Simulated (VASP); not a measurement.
# GaN: convergence, elastic tensor

GaN, F-43m (no. 216), 2 atoms in the cell. PBEsol, elastic tensor by finite differences; PAW potentials Ga_d, N (PBE set). VASP 6.6.1.

Wanted: bulk modulus within 1.5 %; shear modulus within 3 %; lowest eigenvalue of the elastic tensor within 5 %.

Geometry: relaxed with this functional.

POSCAR:
```
GaN
1.0
    0.0000000000      2.2477568900      2.2477568900
    2.2477568900      0.0000000000      2.2477568900
    2.2477568900      2.2477568900      0.0000000000
Ga N
1 1
Direct
    0.0000000000      0.0000000000      0.0000000000
    0.2500000000      0.2500000000      0.2500000000
```

The series start from Plane-wave cutoff (eV): 600; k mesh: 10x10x10; Precision mode: Accurate; Displacements: NFREE 2, POTIM 0.015; Projectors in real space: False. Each series keeps the choices made before it, and each single choice may use up half of a tolerance.

On the elastic constants: by a convention, VASP's IBRION = 6 tables leave the cell's pressure out of the nine constants of the upper-left block (C11, C12, …, C33), while the moduli follow from the slopes of stress against strain, which include it. A cell that was relaxed at other settings is under some stress, which a low cutoff or a coarse mesh can make large. So each run's own pressure, from the first "in kB" line of its OUTCAR, was added to those nine before the moduli below were worked out. For the runs in the tables it lies between −3.5 and 0.19 GPa (negative under tension).

## Plane-wave cutoff (eV)

| Plane-wave cutoff (eV) | Bulk modulus (GPa) | Shear modulus (GPa) | Lowest eigenvalue of the elastic tensor (GPa) |
|---|---|---|---|
| 400 | 204.9 | 120.9 | 151.2 |
| 480 | 192.3 | 109.3 | 129.5 |
| 600 | 186.8 | 105.9 | 123.4 |
| 720 | 187.9 | 107.1 | 125.2 |
| 880 (reference) | 187.2 | 106.8 | 124.7 |

Chosen: 600, the loosest value from which every tighter one stays within half of the tolerance.

## k mesh

| k mesh | Bulk modulus (GPa) | Shear modulus (GPa) | Lowest eigenvalue of the elastic tensor (GPa) |
|---|---|---|---|
| 6x6x6 | 187 | 106.3 | 123.7 |
| 8x8x8 | 187.1 | 106.2 | 123.4 |
| 10x10x10 | 186.8 | 105.9 | 123.4 |
| 14x14x14 (reference) | 186.6 | 106.1 | 123.4 |

Chosen: 6x6x6.

## Precision mode

| Precision mode | Bulk modulus (GPa) | Shear modulus (GPa) | Lowest eigenvalue of the elastic tensor (GPa) |
|---|---|---|---|
| Accurate | 187 | 106.3 | 123.7 |
| Normal | 186.5 | 106.2 | 123.8 |
| Single | 187.3 | 106.4 | 123.2 |

Chosen: Normal; it ran faster than the first row here, though the host's load varied.

## Displacements

| Displacements | Bulk modulus (GPa) | Shear modulus (GPa) | Lowest eigenvalue of the elastic tensor (GPa) | Time (s) |
|---|---|---|---|---|
| NFREE 2, POTIM 0.015 | 186.5 | 106.2 | 123.8 | 57 |
| NFREE 4 | 187.8 | 106.4 | 123.7 | 92 |
| NFREE 1 | 180.3 | 108.6 | 130.6 | 25 |

Chosen: NFREE 2, POTIM 0.015; no other choice that stays within half of the tolerance saves 30 % of the time.

## Projectors in real space

| Projectors in real space | Bulk modulus (GPa) | Shear modulus (GPa) | Lowest eigenvalue of the elastic tensor (GPa) | Time (s) |
|---|---|---|---|---|
| False | 186.5 | 106.2 | 123.8 | 57 |
| Auto | 189.5 | 105.9 | 120.8 | 67 |

Chosen: False.

## All choices together

| Input | Bulk modulus (GPa) | Shear modulus (GPa) | Lowest eigenvalue of the elastic tensor (GPa) |
|---|---|---|---|
| program defaults, k mesh 6x6x6 (naive) | 201.3 | 119.8 | 150.8 |
| chosen settings | 186.5 | 106.2 | 123.8 |
| reference settings throughout | 187.1 | 106.7 | 124.7 |

The tolerance is met.

## The input

INCAR:
```
  ALGO = Normal
  EDIFF = 1E-7
  ENCUT = 600
  GGA = PS
  IBRION = 6
  ISIF = 3
  ISMEAR = 0
  KPAR = 2
  LASPH = T
  LCHARG = F
  LREAL = F
  LWAVE = F
  NELM = 120
  NFREE = 2
  NSW = 1
  POTIM = 0.015
  PREC = Normal
  SIGMA = 0.02
```

KPOINTS:
```
Automatic mesh
0
Gamma
  6 6 6
  0 0 0
```

Commands:
```
cat potpaw_PBE.64/Ga_d/POTCAR potpaw_PBE.64/N/POTCAR > POTCAR
mpirun -np 2 vasp_std > vasp.out
```

Limits: the cell was relaxed beforehand at a higher cutoff and on a dense mesh; whether these settings would do for relaxing it wasn't tried.

The chosen input took VASP 6.6.1 57 s on 2 cores (Intel Xeon Platinum 8488C (Sapphire Rapids)), a shared host.

## An input that fails: stress derivatives not asked (ISIF 2)

It runs to its end, but its output holds no elastic tensor.

Changes against the starting input:
```
- ISIF = 3
+ ISIF = 2
```
